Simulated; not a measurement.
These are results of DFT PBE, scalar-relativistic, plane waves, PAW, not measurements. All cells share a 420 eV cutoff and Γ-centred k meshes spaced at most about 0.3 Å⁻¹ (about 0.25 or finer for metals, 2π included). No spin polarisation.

Temperature and zero-point effects are left out.

Two forms of Hf3Cd were relaxed alike.

A.

Space group Pm-3m (No. 221). a = 4.421 Å, b = 4.421 Å, c = 4.421 Å, α = 90.00°, β = 90.00°, γ = 90.00°
```tsv
atom	site	symmetry	x	y	z
Hf	3c	4/mm.m	0.0000	0.5000	0.5000
Cd	1a	m-3m	0.0000	0.0000	0.0000
```

B.

Space group Fm-3m (No. 225). a = 7.011 Å, b = 7.011 Å, c = 7.011 Å, α = 90.00°, β = 90.00°, γ = 90.00°
```csv
atom,site,symmetry,x,y,z
Hf,8c,-43m,0.2500,0.7500,0.7500
Hf,4b,m-3m,0.5000,0.0000,0.0000
Cd,4a,m-3m,0.0000,0.0000,0.0000
```

Task: Which would you expect to be lower, and how large is the difference?

Result: A is lower, by 169 meV/atom. A has the Cu3Au (L1_2) type, space group Pm-3m (No. 221), 21.6 Å³/atom and no gap on its mesh; B has the BiF3 (D0_3) type, space group Fm-3m (No. 225), 21.5 Å³/atom and no gap. Counting all near atoms (those within 1.25 times the shortest distance at each site; a plus sign parts nearer from farther groups), A has Hf 12, Cd 12 and B has Hf 8+6, Cd 8+6. In A, around Hf lie 4 Cd at 3.13 Å and 8 Hf at 3.13 Å; Cd has 12 Hf at 3.13 Å. In B, around Hf on a site of symmetry -43m lie 4 Cd at 3.04 Å, 4 Hf at 3.04 Å and 6 Hf at 3.51 Å; around Hf on a site of symmetry m-3m lie 8 Hf at 3.04 Å and 6 Cd at 3.51 Å; around Cd lie 8 Hf at 3.04 Å and 6 Hf at 3.51 Å. Both come from invented guesses.

Spin–orbit coupling, which can matter for Hf, is left out. Cells relaxed within their symmetry can be saddle points.
